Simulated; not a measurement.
Level of theory: DFT PBE, scalar-relativistic, plane waves, PAW. All cells share a 420 eV cutoff and Γ-centred k meshes spaced at most about 0.3 Å⁻¹ (about 0.25 or finer for metals, 2π included). No spin polarisation.

Temperature and zero-point effects are left out.

Question: Which of these relaxed structures of HfSi₃W is the lowest in energy?
A.

```
Hf Si W
1.0
     3.74951    0.00000    0.00000
    -1.87476    3.24717    0.00000
     0.00000    0.00000    6.99590
Hf Si W
1 3 1
Direct
  0.33333 0.66667 0.81000
  0.00000 0.00000 0.02514
  0.33333 0.66667 0.40395
  0.66667 0.33333 0.56813
  0.66667 0.33333 0.19278
```

B.

```
Hf Si W
1.0
    -1.71899    1.71899    6.66981
     1.71899   -1.71899    6.66981
     1.71899    1.71899   -6.66981
Hf Si W
1 3 1
Direct
  0.61148 0.61148 0.00000
  0.01233 0.01233 0.00000
  0.82070 0.82070 0.00000
  0.42311 0.42311 0.00000
  0.24439 0.24439 0.00000
```

C.

```
Hf Si W
1.0
    -1.84056    1.84056    5.73731
     1.84056   -1.84056    5.73731
     1.84056    1.84056   -5.73731
Hf Si W
1 3 1
Direct
  0.00000 0.00000 0.00000
  0.60034 0.60034 0.00000
  0.39966 0.39966 0.00000
  0.75000 0.25000 0.50000
  0.25000 0.75000 0.50000
```

Answer: C. The next of these, B, lies 13 meV/atom higher. Forms: C I-4m2; B I4mm; A P3m1. Counting Si atoms around Hf and W (those within 1.25 times the shortest such distance or 1.15 times the sum of covalent radii; a plus sign parts nearer from farther groups): C has Hf 8+4, W 8; B has Hf 1+5, W 1+4+1; A has Hf 7, W 7. C holds Si–Si bonds in all directions (shortest 2.30 Å); A holds Si–Si nets (shortest 2.45 Å) (bonds between like non-metal atoms; other contacts aren't counted). All come from invented guesses. The lowest form computed isn't among them: it has space group I4mm (No. 107), 15.3 Å³/atom and lies 94 meV/atom below the best shown.

The k mesh leaves some 4 meV/atom of noise in the energy of each metallic cell. These runs have no spin–orbit coupling, which can matter for Hf and W. Cells relaxed within their symmetry can be saddle points. Some types were kept out of the candidates beforehand, so the set may lack a known form.
